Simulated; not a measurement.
Cd2SeO, ordered on the zincblende lattice (P-4m2) with 4 atoms a cell, relaxed with r2SCAN, was run in a plane-wave code under altered settings. All numbers are computed, without spin polarisation but where a row says otherwise.

```xyz
4
Lattice="4.0169 0.0000 0.0000 0.0000 4.0169 0.0000 0.0000 0.0000 5.3611" Properties=species:S:1:pos:R:3 pbc="T T T"
O     0.0000    0.0000    0.0000
Cd    0.0000    2.0085    4.3563
Se    2.0085    2.0085    2.6805
Cd    2.0085    0.0000    1.0048
```

The base run's other keys:
```yaml
kpoints:
  mp_grid: { grid: [4, 4, 2] }
hamiltonian:
  xc: hse06
scf:
  occupations: { method: fermi_dirac, width: 0.02 }
  n_extra_bands: 5
```

It takes 29 iterations with 1681 plane waves at 420 eV and 12 k points, and leaves a mean stress of +0.31 GPa. The gap over this mesh is 0.392 eV. It ran on 4 threads of Arm Neoverse N1 (shared host).

Outcomes, with energy and stress as changes against the base:
```tsv
setting	outcome	ΔF (meV/atom)	Δ mean stress (GPa)	gap on the mesh (eV)	iterations	wall time
PBE hybrid, exx coeff 0.75, omega 0.1 1/Å	converged	–	-3.6	3.566	31	37 s
PBE hybrid, exx coeff 0.4, omega 0.2078 1/Å	converged	–	-1.1	1.017	30	36 s
PBE hybrid, exx coeff -0.2, omega 0.5 1/Å	refused	–	–	–	–	0.03 s
basis.ecutwfc: 250	converged, warned	+1294	-0.4	0.352	29	15 s
```
A dash marks a value that wasn't obtained or can't be compared. Stress is positive in compression. The base took 33 s. The base's mesh is coarse for a hybrid, so its own values aren't converged.

- PBE hybrid, exx coeff 0.75, omega 0.1 1/Å. That is 75 % exact exchange, screened with ω = 0.1 1/Å, against HSE06's 25 % screened at 0.208 1/Å. The mean stress moves by -3.6 GPa and the gap on the mesh by +3.174 eV (to 3.566). Totals of different functionals aren't comparable. The program warns that on this mesh the truncation of the exchange isn't bounded, so part of the change can be an error of the mesh.
- PBE hybrid, exx coeff 0.4, omega 0.2078 1/Å. That is 40 % exact exchange, screened with ω = 0.2078 1/Å, against HSE06's 25 % screened at 0.208 1/Å. The mean stress moves by -1.1 GPa and the gap on the mesh by +0.625 eV (to 1.017). Totals of different functionals aren't comparable. The program warns that on this mesh the truncation of the exchange isn't bounded, so part of the change can be an error of the mesh.
- PBE hybrid, exx coeff -0.2, omega 0.5 1/Å. The input is refused before any iteration. Error: invalid value for `hamiltonian.xc.exx.coeff`: must be finite and in (0, 1]; got -0.2
- basis.ecutwfc: 250. 773 plane waves in place of 1681. The free energy moves by +1294 meV an atom, the mean stress by -0.4 GPa and the gap on the mesh by -0.040 eV (to 0.352). The basis is too small: these are errors of the cutoff. Warned: cutoff below recommended.

The runs are scalar-relativistic, without spin-orbit coupling.

The program warns that its thresholds are loose for a hybrid's stress.

The meshes of the hybrids are coarse, so their gaps aren't converged to the digits shown.
